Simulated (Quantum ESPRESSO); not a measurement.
# Simulated XPS, UPS and emission spectra of KZnF3, part 11 of 21

Wanted: projected DOS of KZnF3, weighted into photoemission and X-ray emission spectra, at several levels of theory.

Quantum ESPRESSO 7.5; DFT, PBE, plane waves, ultrasoft GBRV pseudopotentials, scalar-relativistic (the session's first sound run).

So far, pressure (GPa): step 2 (the base run: self-consistent run) 3.95; step 6 (LDA ultrasoft GBRV, potentials gbrv-LDA-1.5) -5.31; step 10 (PBEsol ultrasoft GBRV, potentials gbrv-PBEsol-1.5) -0.414.

## (12) Projected DOS and spectra

Level of this step: DFT, PBEsol, plane waves, ultrasoft GBRV pseudopotentials, scalar-relativistic (Quantum ESPRESSO).

projwfc.x splits the states by atom and shell, which the spectra need, since each shell has its own cross section.

projwfc.in

```
&projwfc
  prefix = 'pes'
  outdir = './tmp'
  filpdos = 'pes'
  ngauss = 0
  degauss = 0.00735
  DeltaE = 0.05
  Emin = -29.43
  Emax = 18.57
/
```

Command:

```bash
OMP_NUM_THREADS=1 mpirun -n 4 projwfc.x -nk 4 -in projwfc.in > projwfc.out
```

The log of the run:

```text
[banner, memory and clock lines left out]
Program PROJWFC v.7.5 starts

          URL

     ./tmp/pes.save/

     IMPORTANT: XC functional enforced from input :
     Exchange-correlation= PBESOL
                           (   1   4  10   8   0   0   0)
     Any further DFT definition will be discarded
     Please, verify this is what you really want

     G-vector sticks info

     Gaussian broadening (read from input): ngauss,degauss=   0    0.007350

     Calling projwave ....

  Problem Sizes
  natomwfc =           33
  nbnd     =           39
  nkstot   =           56
  npwx     =         1936
  nkb      =           60

     Atomic states used for projection
     (read from pseudopotential files):

     state #   1: atom   1 (Zn ), wfc  1 (l=0 m= 1)
     state #   2: atom   1 (Zn ), wfc  2 (l=1 m= 1)
     state #   3: atom   1 (Zn ), wfc  2 (l=1 m= 2)
     state #   4: atom   1 (Zn ), wfc  2 (l=1 m= 3)
     state #   5: atom   1 (Zn ), wfc  3 (l=2 m= 1)
     state #   6: atom   1 (Zn ), wfc  3 (l=2 m= 2)
     state #   7: atom   1 (Zn ), wfc  3 (l=2 m= 3)
     state #   8: atom   1 (Zn ), wfc  3 (l=2 m= 4)
     state #   9: atom   1 (Zn ), wfc  3 (l=2 m= 5)
     state #  10: atom   1 (Zn ), wfc  4 (l=0 m= 1)
     state #  11: atom   1 (Zn ), wfc  5 (l=1 m= 1)
     state #  12: atom   1 (Zn ), wfc  5 (l=1 m= 2)
     state #  13: atom   1 (Zn ), wfc  5 (l=1 m= 3)
     state #  14: atom   2 (K  ), wfc  1 (l=0 m= 1)
     state #  15: atom   2 (K  ), wfc  2 (l=1 m= 1)
     state #  16: atom   2 (K  ), wfc  2 (l=1 m= 2)
     state #  17: atom   2 (K  ), wfc  2 (l=1 m= 3)
     state #  18: atom   2 (K  ), wfc  3 (l=0 m= 1)
     state #  19: atom   2 (K  ), wfc  4 (l=1 m= 1)
     state #  20: atom   2 (K  ), wfc  4 (l=1 m= 2)
     state #  21: atom   2 (K  ), wfc  4 (l=1 m= 3)
     state #  22: atom   3 (F  ), wfc  1 (l=0 m= 1)
     state #  23: atom   3 (F  ), wfc  2 (l=1 m= 1)
     state #  24: atom   3 (F  ), wfc  2 (l=1 m= 2)
     state #  25: atom   3 (F  ), wfc  2 (l=1 m= 3)
     state #  26: atom   4 (F  ), wfc  1 (l=0 m= 1)
     state #  27: atom   4 (F  ), wfc  2 (l=1 m= 1)
     state #  28: atom   4 (F  ), wfc  2 (l=1 m= 2)
     state #  29: atom   4 (F  ), wfc  2 (l=1 m= 3)
     state #  30: atom   5 (F  ), wfc  1 (l=0 m= 1)
     state #  31: atom   5 (F  ), wfc  2 (l=1 m= 1)
     state #  32: atom   5 (F  ), wfc  2 (l=1 m= 2)
     state #  33: atom   5 (F  ), wfc  2 (l=1 m= 3)

 k =   0.0000000000  0.0000000000  0.0000000000
==== e(   1) =  -117.33779 eV ====
     psi = 0.985*[#   1]+0.014*[#  18]+0.001*[#  10]
    |psi|^2 = 1.000
==== e(   2) =   -71.71388 eV ====
     psi = 0.333*[#   2]+0.333*[#   3]+0.333*[#   4]
    |psi|^2 = 1.000
==== e(   3) =   -71.71388 eV ====
     psi = 0.333*[#   2]+0.333*[#   3]+0.333*[#   4]
    |psi|^2 = 1.000
==== e(   4) =   -71.71388 eV ====
     psi = 0.333*[#   2]+0.333*[#   3]+0.333*[#   4]
    |psi|^2 = 1.000
==== e(   5) =   -22.17925 eV ====
     psi = 0.962*[#  14]+0.026*[#  18]+0.010*[#  10]
    |psi|^2 = 1.000
==== e(   6) =   -16.78271 eV ====
     psi = 0.254*[#  22]+0.254*[#  26]+0.254*[#  30]+0.139*[#  18]+0.082*[#  10]
          +0.015*[#  14]+0.001*[#   1]
    |psi|^2 = 1.000
==== e(   7) =   -16.13733 eV ====
     psi = 0.326*[#  22]+0.326*[#  26]+0.326*[#  30]+0.011*[#   5]+0.011*[#   8]

    |psi|^2 = 0.999
==== e(   8) =   -16.13733 eV ====
     psi = 0.326*[#  22]+0.326*[#  26]+0.326*[#  30]+0.011*[#   5]+0.011*[#   8]

    |psi|^2 = 0.999
==== e(   9) =    -5.73026 eV ====
     psi = 0.319*[#  15]+0.319*[#  16]+0.319*[#  17]+0.007*[#  19]+0.007*[#  20]
          +0.007*[#  21]+0.003*[#  23]+0.003*[#  24]+0.003*[#  27]+0.003*[#  29]
          +0.003*[#  32]+0.003*[#  33]+0.002*[#  11]+0.002*[#  12]+0.002*[#  13]

    |psi|^2 = 1.000
==== e(  10) =    -5.73026 eV ====
     psi = 0.319*[#  15]+0.319*[#  16]+0.319*[#  17]+0.007*[#  19]+0.007*[#  20]
          +0.007*[#  21]+0.003*[#  23]+0.003*[#  24]+0.003*[#  27]+0.003*[#  29]
          +0.003*[#  32]+0.003*[#  33]+0.002*[#  11]+0.002*[#  12]+0.002*[#  13]

    |psi|^2 = 1.000
==== e(  11) =    -5.73026 eV ====
     psi = 0.319*[#  15]+0.319*[#  16]+0.319*[#  17]+0.007*[#  19]+0.007*[#  20]
          +0.007*[#  21]+0.003*[#  23]+0.003*[#  24]+0.003*[#  27]+0.003*[#  29]
          +0.003*[#  32]+0.003*[#  33]+0.002*[#  11]+0.002*[#  12]+0.002*[#  13]

    |psi|^2 = 1.000
==== e(  12) =     0.52684 eV ====
     psi = 0.220*[#  25]+0.220*[#  28]+0.220*[#  31]+0.041*[#  11]+0.041*[#  12]
          +0.041*[#  13]+0.034*[#  23]+0.034*[#  24]+0.034*[#  27]+0.034*[#  29]
          +0.034*[#  32]+0.034*[#  33]+0.005*[#  15]+0.005*[#  16]+0.005*[#  17]

    |psi|^2 = 0.999
==== e(  13) =     0.52684 eV ====
     psi = 0.220*[#  25]+0.220*[#  28]+0.220*[#  31]+0.041*[#  11]+0.041*[#  12]
          +0.041*[#  13]+0.034*[#  23]+0.034*[#  24]+0.034*[#  27]+0.034*[#  29]
          +0.034*[#  32]+0.034*[#  33]+0.005*[#  15]+0.005*[#  16]+0.005*[#  17]

    |psi|^2 = 0.999
==== e(  14) =     0.52684 eV ====
     psi = 0.220*[#  25]+0.220*[#  28]+0.220*[#  31]+0.041*[#  11]+0.041*[#  12]
          +0.041*[#  13]+0.034*[#  23]+0.034*[#  24]+0.034*[#  27]+0.034*[#  29]
          +0.034*[#  32]+0.034*[#  33]+0.005*[#  15]+0.005*[#  16]+0.005*[#  17]

    |psi|^2 = 0.999
==== e(  15) =     1.21162 eV ====
     psi = 0.333*[#   6]+0.333*[#   7]+0.333*[#   9]
    |psi|^2 = 0.999
==== e(  16) =     1.21162 eV ====
     psi = 0.333*[#   6]+0.333*[#   7]+0.333*[#   9]
    |psi|^2 = 0.999
[...]
psi = 0.333*[#   6]+0.333*[#   7]+0.333*[#   9]
[...]
psi = 0.489*[#   5]+0.489*[#   8]+0.007*[#  22]+0.007*[#  26]+0.007*[#  30]

[...]
psi = 0.489*[#   5]+0.489*[#   8]+0.007*[#  22]+0.007*[#  26]+0.007*[#  30]

[...]
psi = 0.166*[#  23]+0.166*[#  24]+0.166*[#  27]+0.166*[#  29]+0.166*[#  32]
          +0.166*[#  33]
[...]
psi = 0.166*[#  23]+0.166*[#  24]+0.166*[#  27]+0.166*[#  29]+0.166*[#  32]
          +0.166*[#  33]
[...]
psi = 0.166*[#  23]+0.166*[#  24]+0.166*[#  27]+0.166*[#  29]+0.166*[#  32]
          +0.166*[#  33]
[...]
psi = 0.123*[#  23]+0.123*[#  24]+0.123*[#  27]+0.123*[#  29]+0.123*[#  32]
          +0.123*[#  33]+0.082*[#  25]+0.082*[#  28]+0.082*[#  31]+0.003*[#  19]
          +0.003*[#  20]+0.003*[#  21]+0.002*[#  15]+0.002*[#  16]+0.002*[#  17]

[...]
psi = 0.123*[#  23]+0.123*[#  24]+0.123*[#  27]+0.123*[#  29]+0.123*[#  32]
          +0.123*[#  33]+0.082*[#  25]+0.082*[#  28]+0.082*[#  31]+0.003*[#  19]
          +0.003*[#  20]+0.003*[#  21]+0.002*[#  15]+0.002*[#  16]+0.002*[#  17]

[...]
+0.002*[#  10]
[...]
psi = 0.333*[#   2]+0.333*[#   3]+0.333*[#   4]
[...]
psi = 0.333*[#   2]+0.333*[#   3]+0.333*[#   4]
[...]
psi = 0.333*[#   2]+0.333*[#   3]+0.333*[#   4]
[...]
+0.012*[#  20]+0.012*[#  21]+0.003*[#  10]+0.002*[#  18]
[...]
+0.006*[#  12]+0.006*[#  13]+0.001*[#   1]
[...]
+0.001*[#  21]
[...]
+0.001*[#  26]+0.001*[#  30]
[...]
+0.002*[#  21]+0.001*[#  18]
[...]
+0.004*[#  15]+0.004*[#  16]+0.004*[#  17]
[...]
+0.004*[#  15]+0.004*[#  16]+0.004*[#  17]
[...]
+0.001*[#  21]
[...]
+0.165*[#  33]
[...]
+0.010*[#   7]+0.010*[#   9]
[...]
+0.010*[#   7]+0.010*[#   9]
[...]
+0.006*[#  30]+0.001*[#  14]
[...]
+0.002*[#  19]+0.002*[#  20]+0.002*[#  21]
[...]
+0.002*[#  19]+0.002*[#  20]+0.002*[#  21]
[...]
k =   0.0000000000  0.0000000000  0.3000000000
[...]
+0.003*[#  10]
[...]
+0.006*[#  12]+0.006*[#  13]+0.001*[#   1]
[...]
+0.003*[#  19]+0.003*[#  20]+0.003*[#  21]
[...]
+0.001*[#  13]+0.001*[#  19]+0.001*[#  20]+0.001*[#  21]
[...]
+0.002*[#  17]+0.001*[#  22]+0.001*[#  26]+0.001*[#  30]
[...]
+0.002*[#  15]+0.002*[#  16]+0.002*[#  17]
[...]
+0.165*[#  33]
[...]
+0.010*[#  30]+0.002*[#  19]+0.002*[#  20]+0.002*[#  21]
[...]
+0.003*[#  14]
[...]
+0.001*[#  33]
[...]
k =   0.0000000000  0.0000000000  0.4000000000
[...]
+0.003*[#  27]+0.003*[#  29]+0.003*[#  32]+0.003*[#  33]
[...]
k =   0.0000000000  0.0000000000 -0.5000000000
[...]
+0.011*[#  14]+0.007*[#  22]+0.007*[#  26]+0.007*[#  30]
[...]
+0.135*[#  33]+0.061*[#  25]+0.061*[#  28]+0.061*[#  31]
[...]
+0.135*[#  33]+0.061*[#  25]+0.061*[#  28]+0.061*[#  31]
[...]
+0.023*[#  27]+0.023*[#  29]+0.023*[#  32]+0.023*[#  33]
[...]
+0.003*[#  27]+0.003*[#  29]+0.003*[#  32]+0.003*[#  33]
[...]
k =   0.0000000000  0.1000000000  0.1000000000
[...]
+0.007*[#  11]+0.007*[#  12]+0.007*[#  13]+0.005*[#  10]
[...]
+0.002*[#  29]+0.002*[#  32]+0.002*[#  33]+0.001*[#  10]
[...]
+0.006*[#  27]+0.006*[#  29]+0.006*[#  32]+0.006*[#  33]
[...]
k =   0.0000000000  0.1000000000  0.2000000000
[...]
k =   0.0000000000  0.1000000000  0.3000000000
[...]
k =   0.0000000000  0.1000000000  0.4000000000
[...]
psi = 0.333*[#   2]+0.333*[#   3]+0.333*[#   4]
[...]
[... cut ...]
[#  30]
[...]
+0.082*[#  13]+0.002*[#  15]+0.002*[#  16]+0.002*[#  17]
[...]
+0.082*[#  13]+0.002*[#  15]+0.002*[#  16]+0.002*[#  17]
[...]
k =   0.3000000000  0.3000000000  0.3000000000
[...]
psi = 0.333*[#   2]+0.333*[#   3]+0.333*[#   4]
[...]
psi = 0.333*[#   2]+0.333*[#   3]+0.333*[#   4]
[...]
psi = 0.333*[#   2]+0.333*[#   3]+0.333*[#   4]
[...]
+0.002*[#  21]
[...]
+0.002*[#  21]
[...]
+0.001*[#  31]
[...]
+0.001*[#  30]
[...]
+0.001*[#  30]
[...]
+0.166*[#  33]
[...]
+0.005*[#  33]+0.003*[#  15]+0.003*[#  16]+0.003*[#  17]
[...]
+0.002*[#  33]+0.001*[#  22]+0.001*[#  26]+0.001*[#  30]
[...]
+0.003*[#  29]+0.003*[#  32]+0.003*[#  33]
[...]
+0.003*[#  28]+0.003*[#  31]+0.002*[#   1]
[...]
+0.002*[#  28]+0.002*[#  31]
[...]
k =   0.3000000000  0.3000000000  0.4000000000
[...]
psi = 0.333*[#   2]+0.333*[#   3]+0.333*[#   4]
[...]
psi = 0.333*[#   2]+0.333*[#   3]+0.333*[#   4]
[...]
psi = 0.333*[#   2]+0.333*[#   3]+0.333*[#   4]
[...]
+0.004*[#  11]+0.004*[#  12]+0.004*[#  13]
[...]
+0.003*[#  18]+0.002*[#  14]
[...]
+0.001*[#   8]
[...]
+0.021*[#  13]+0.003*[#   5]+0.003*[#   8]
[...]
+0.003*[#  20]+0.003*[#  21]
[...]
+0.001*[#  33]
[...]
+0.001*[#  32]+0.001*[#  33]
[...]
+0.011*[#  10]+0.004*[#  11]+0.004*[#  12]+0.004*[#  13]
[...]
+0.006*[#  11]+0.006*[#  12]+0.006*[#  13]
[...]
+0.001*[#  25]+0.001*[#  28]+0.001*[#  31]
[...]
+0.002*[#  22]+0.002*[#  26]+0.002*[#  30]
[...]
psi = 0.113*[#   6]+0.113*[#   7]+0.113*[#   9]+0.105*[#  23]+0.105*[#  24]
[...]
+0.001*[#   5]+0.001*[#   8]
    |psi|^2 = 0.996
==== e(  21) =     2.82391 eV ====
     psi = 0.152*[#  23]+0.152*[#  24]+0.152*[#  27]+0.152*[#  29]+0.152*[#  32]
[...]
+0.001*[#  26]+0.001*[#  30]
    |psi|^2 = 0.996
==== e(  22) =     2.95722 eV ====
     psi = 0.156*[#  23]+0.156*[#  24]+0.156*[#  27]+0.156*[#  29]+0.156*[#  32]
[...]
+0.001*[#  28]+0.001*[#  31]
    |psi|^2 = 0.995
==== e(  23) =     3.09426 eV ====
     psi = 0.164*[#  23]+0.164*[#  24]+0.164*[#  27]+0.164*[#  29]+0.164*[#  32]
          +0.164*[#  33]+0.004*[#   6]+0.004*[#   7]+0.004*[#   9]
    |psi|^2 = 0.997
==== e(  24) =     3.88125 eV ====
     psi = 0.191*[#   5]+0.191*[#   8]+0.173*[#  25]+0.173*[#  28]+0.173*[#  31]
[...]
+0.002*[#  26]+0.002*[#  30]
    |psi|^2 = 0.997
==== e(  25) =     4.23043 eV ====
     psi = 0.195*[#   5]+0.195*[#   8]+0.188*[#  25]+0.188*[#  28]+0.188*[#  31]
          +0.004*[#  11]+0.004*[#  12]+0.004*[#  13]+0.004*[#  23]+0.004*[#  24]
          +0.004*[#  27]+0.004*[#  29]+0.004*[#  32]+0.004*[#  33]+0.002*[#  10]
          +0.002*[#  22]+0.002*[#  26]+0.002*[#  30]
    |psi|^2 = 0.997
==== e(  26) =    12.13320 eV ====
     psi = 0.303*[#  10]+0.078*[#  11]+0.078*[#  12]+0.078*[#  13]+0.041*[#  19]
          +0.041*[#  20]+0.041*[#  21]+0.040*[#  25]+0.040*[#  28]+0.040*[#  31]
          +0.038*[#  22]+0.038*[#  26]+0.038*[#  30]+0.009*[#  18]+0.007*[#  14]
          +0.003*[#  23]+0.003*[#  24]+0.003*[#  27]+0.003*[#  29]+0.003*[#  32]
          +0.003*[#  33]+0.002*[#  15]+0.002*[#  16]+0.002*[#  17]
    |psi|^2 = 0.934
==== e(  27) =    13.83093 eV ====
     psi = 0.165*[#  11]+0.165*[#  12]+0.165*[#  13]+0.030*[#  19]+0.030*[#  20]
          +0.030*[#  21]+0.023*[#  22]+0.023*[#  26]+0.023*[#  30]+0.013*[#  18]
          +0.010*[#  10]+0.007*[#  23]+0.007*[#  24]+0.007*[#  27]+0.007*[#  29]
          +0.007*[#  32]+0.007*[#  33]+0.005*[#  25]+0.005*[#  28]+0.005*[#  31]
          +0.005*[#  14]+0.001*[#  15]+0.001*[#  16]+0.001*[#  17]
    |psi|^2 = 0.741
==== e(  28) =    14.05791 eV ====
     psi = 0.193*[#  11]+0.193*[#  12]+0.193*[#  13]
```

Wall time 1.6 s (4 MPI ranks of Arm Neoverse V1, shared host); 6.3 s of CPU time.

This step gave:

- gap from the DOS mesh: 3.703 eV
- share of occupied states in no projected shell: 0.0023 of the occupied states in the window

Simulated valence spectra by photon energy, shown to 13 eV, since a deeper line would dwarf them at some energies; the 100 % can be that line's tail at the edge; this run's widths, added to any smearing of the DOS itself: Gaussian 0.3 eV, Lorentzian 0.05 eV plus 0.05 an eV of depth. Table of intensity by binding energy, zero at the valence-band maximum; values in % of the maximum within 13 eV:

```tsv
binding energy (eV)	21.2 eV	60 eV	1486.7 eV	9251.7 eV
-1.0	0.433	0.474	0.753	0.864
-0.5	0.701	0.760	1.10	1.04
0.0	5.72	6.26	8.67	3.81
0.5	10.6	11.7	16.5	8.05
1.0	13.1	14.0	17.5	10.4
1.5	57.1	56.4	35.8	18.2
2.0	96.1	96.9	77.0	37.2
2.5	35.9	37.4	41.2	26.2
3.0	9.93	12.4	28.7	15.0
3.5	12.4	18.5	59.6	21.9
4.0	32.0	41.0	98.6	37.4
4.5	25.0	28.9	52.1	25.7
5.0	17.3	20.1	36.6	24.5
5.5	14.2	15.9	26.1	34.4
6.0	7.05	7.42	10.0	25.0
6.5	1.82	2.00	3.59	6.94
7.0	0.778	0.921	2.44	3.64
7.5	0.480	0.614	2.29	3.23
8.0	0.337	0.483	2.59	3.51
8.5	0.254	0.440	3.44	4.40
9.0	0.200	0.487	5.55	6.57
9.5	-	0.766	12.1	13.1
10.0	-	2.31	44.7	45.6
10.5	-	4.75	94.5	95.3
11.0	-	1.50	28.0	29.3
11.5	-	0.550	9.09	10.7
12.0	-	0.323	4.66	6.42
12.5	-	0.238	3.05	5.00
```

Maxima picked by a test of local sharpness, so broad peaks and shoulders can be missing; peaks within 0.45 eV of a curve's cut are left out. Valence peaks, by row:

```tsv
photon energy (eV)	binding energy (eV)	height (% of the maximum within 13 eV)	main shell	its share (%)
21.2	4.157	35.37	F 2p	84.97
21.2	1.857	100	F 2p	96.88
60	20.96	10.16	F 2s	98.38
60	10.41	4.976	K 3p	83.69
60	4.107	42.99	F 2p	63.94
60	1.907	100	F 2p	90.49
1487	26.81	47.52	K 3s	97.15
1487	20.96	116.2	F 2s	98.08
1487	10.41	99.33	K 3p	98.22
1487	5.107	37.06	Zn 3d	86.02
1487	3.957	100	Zn 3d	93.43
1487	2.007	77.95	Zn 3d	71.41
9252	26.81	345.8	K 3s	98.7
9252	21.01	392.6	F 2s	96.95
9252	10.41	100	K 3p	94.83
9252	5.657	36.12	Zn 4s	76.97
9252	4.007	37.62	Zn 3d	76.06
9252	2.107	39.25	Zn 3d	42.66
```

Spectra as before, but with a recipe of its own (widths, and in some runs the light), which changes peak heights and what is resolved: Gaussian 0.3 eV, Lorentzian 0.05 eV plus 0.05 times the binding energy, linear light, analyser at 0°, Fermi edge at 20 K; some photon energies differ too.

The two runs compared:

```tsv
quantity	this run	base run	difference
gap from the DOS mesh (eV)	3.703	3.853	-0.150
```

One result that differs is the gap from the DOS mesh, 3.70 eV against 3.85 eV.

(Part 11 of 21 ends here.)

[Logs are printed without paths, hosts, clocks, repeated set-up lines and the standing remarks that a program may print on its own settings, such as how far it seeks lower states.]

[Hosts, paths, dates, database ids (printed as entryN), source tags and the programs' standing remarks are cut or masked in the printed files.]

[Maps of the electrostatic potential energy from the unnamed code leave out the sawtooth potential of an applied field or a dipole correction, so their vacuum need not be flat; work functions include it.]

[Peak lists hold at most the 14 tallest peaks of each spectrum; further lines can be left out.]
